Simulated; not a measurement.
# How much do the gradients of MnB2H8 depend on the method?

Cell: a structure deposited in the COD, its atoms then relaxed with PBE in this cell.

```
Mn B H
1.0
     5.55260    0.00000    0.00000
     0.00000    5.55260    0.00000
     0.00000    0.00000    6.07271
Mn B H
2 4 16
Direct
  0.00000 0.00000 0.50000
  0.50000 0.50000 0.00000
  0.25221 0.24779 0.25000
  0.24779 0.74779 0.75000
  0.74779 0.75221 0.25000
  0.75221 0.25221 0.75000
  0.22100 0.03094 0.21993
  0.03094 0.77900 0.78007
  0.77900 0.96906 0.21993
  0.96906 0.22100 0.78007
  0.27900 0.53094 0.71993
  0.46906 0.27900 0.28007
  0.72100 0.46906 0.71993
  0.53094 0.72100 0.28007
  0.35433 0.82833 0.91260
  0.82833 0.64567 0.08740
  0.64567 0.17167 0.91260
  0.17167 0.35433 0.08740
  0.14567 0.32833 0.41260
  0.67167 0.14567 0.58740
  0.85433 0.67167 0.41260
  0.32833 0.85433 0.58740
```

Sites (sets of like atoms) are named by element and the number of their first atom in this list.

First run. Method: Kohn–Sham DFT, PBE, plane waves and PAW, scalar-relativistic, collinear spin, 420 eV cutoff, Γ-centred 5×5×5 k-points, Fermi–Dirac smearing 0.02 eV. Start moments as typed (μB): 5 -5 0 0 0 0 0 0 0 0 0 0 0 0 0 0 0 0 0 0 0 0 by atom.

```json
{"site": "Mn", "atom": "1", "V_zz (10²¹ V/m²)": "-0.89", "η": "0.00", "m (μB)": "3.90"}
{"site": "B", "atom": "3", "V_zz (10²¹ V/m²)": "0.46", "η": "0.04", "m (μB)": "0.00"}
{"site": "H7", "atom": "7", "V_zz (10²¹ V/m²)": "1.69", "η": "0.19", "m (μB)": "0.01"}
{"site": "H15", "atom": "15", "V_zz (10²¹ V/m²)": "1.64", "η": "0.21", "m (μB)": "0.00"}
```

Second run. The same atoms and settings, except that a Hubbard term is added (U = 4.9 eV on Mn d).

Problem. Given the first result, estimate the second.

Solution. 

```csv
site,atom,V_zz,η,change of V_zz,m (μB)
Mn,1,-0.76,0.00,+0.13,4.09
B,3,0.50,0.03,+0.04,0.00
H7,7,1.67,0.22,-0.02,0.00
H15,15,1.61,0.24,-0.03,0.00
```

The largest change of V_zz is on Mn, from -0.89 to -0.76. In per cent, |V_zz| changes by -15 on Mn, -1 on H (all sites that start above 0.5). The absolute magnetisation of the cell goes from 9.6 to 9.9 μB.

The lattice is static: at room temperature BH₄ may turn and average the couplings of its hydrogen. The magnetic order is the one that the run reached from its start moments, not necessarily the measured one.

Cost: of two timed runs behind this (inputs of 22 atoms), the shorter needed 78 s of wall time and the longer 80 s, on one thread of Arm Neoverse V2. Launch command: `dft run input.yaml --threads 1 --pin off --max-ram 3072MiB --backend cpu --events-out ev --progress --plain --runs-dir out`. The hosts were shared with other jobs. The program was a development build.
